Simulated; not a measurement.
LuC₂ (CaC2-type structure)

Level of theory: DFT, PBE, scalar-relativistic, no spin polarisation; plane waves to 420 eV with PAW datasets, 14×14×14 k-mesh, Gaussian smearing of 0.05 eV; PAW files: the program's generated set soft_2.

```
CELL_PARAMETERS angstrom
-1.78501 1.78501 3.02254
1.78501 -1.78501 3.02254
1.78501 1.78501 -3.02254
ATOMIC_POSITIONS crystal
Lu 0.00000 0.00000 0.00000
C 0.39196 0.39196 0.00000
C 0.60804 0.60804 0.00000
```

The cell was built from a prototype; the rare earths' dicarbides are known in this structure.

Task: Which orbitals carry the states at the Fermi level, and how many states are there?

Result: Within 0.1 eV of it: Lu 5d 51 %, C 2p 44 % (shares among the projected shells). The density of states at the Fermi level is about 0.7 states/eV per cell, averaged over 0.3 eV.

Density of states (tetrahedra, averaged over 0.5 eV; states/eV per cell of 3 atoms; energy in eV from the Fermi level):

```json
{"E (eV)": "-5.60", "DOS": "3.2"}
{"E (eV)": "-5.10", "DOS": "26.1"}
{"E (eV)": "-4.60", "DOS": "3.9"}
{"E (eV)": "-4.10", "DOS": "2.2"}
{"E (eV)": "-3.60", "DOS": "1.7"}
{"E (eV)": "-3.10", "DOS": "1.5"}
{"E (eV)": "-2.60", "DOS": "0.4"}
{"E (eV)": "-2.10", "DOS": "0.2"}
{"E (eV)": "-1.60", "DOS": "0.3"}
{"E (eV)": "-1.10", "DOS": "0.4"}
{"E (eV)": "-0.60", "DOS": "0.6"}
{"E (eV)": "-0.10", "DOS": "0.7"}
{"E (eV)": "0.40", "DOS": "0.8"}
{"E (eV)": "0.90", "DOS": "0.9"}
{"E (eV)": "1.40", "DOS": "1.1"}
{"E (eV)": "1.90", "DOS": "1.2"}
{"E (eV)": "2.40", "DOS": "1.4"}
{"E (eV)": "2.90", "DOS": "1.4"}
{"E (eV)": "3.40", "DOS": "1.2"}
{"E (eV)": "3.90", "DOS": "1.5"}
{"E (eV)": "4.40", "DOS": "2.1"}
{"E (eV)": "4.90", "DOS": "2.5"}
```

With 33 valence electrons in the calculation's cell and no magnetic order, the bands, two electrons each, can't all be full or empty: band theory demands a metal. (Only strong correlation, outside this picture, could make a Mott insulator of it.)

These numbers lack spin–orbit coupling. Spin polarisation wasn't tried.

Time and hardware: the PBE single point behind this (3 atoms in its input) took 37 s on 2 threads of Arm Neoverse V2, with a peak memory of 0.68 GiB. The command was `dft run input.yaml --threads 2 --pin off --max-ram 2662MiB --backend cpu --events-out ev --progress --plain --runs-dir out`. The host was shared, and the program was a development build.
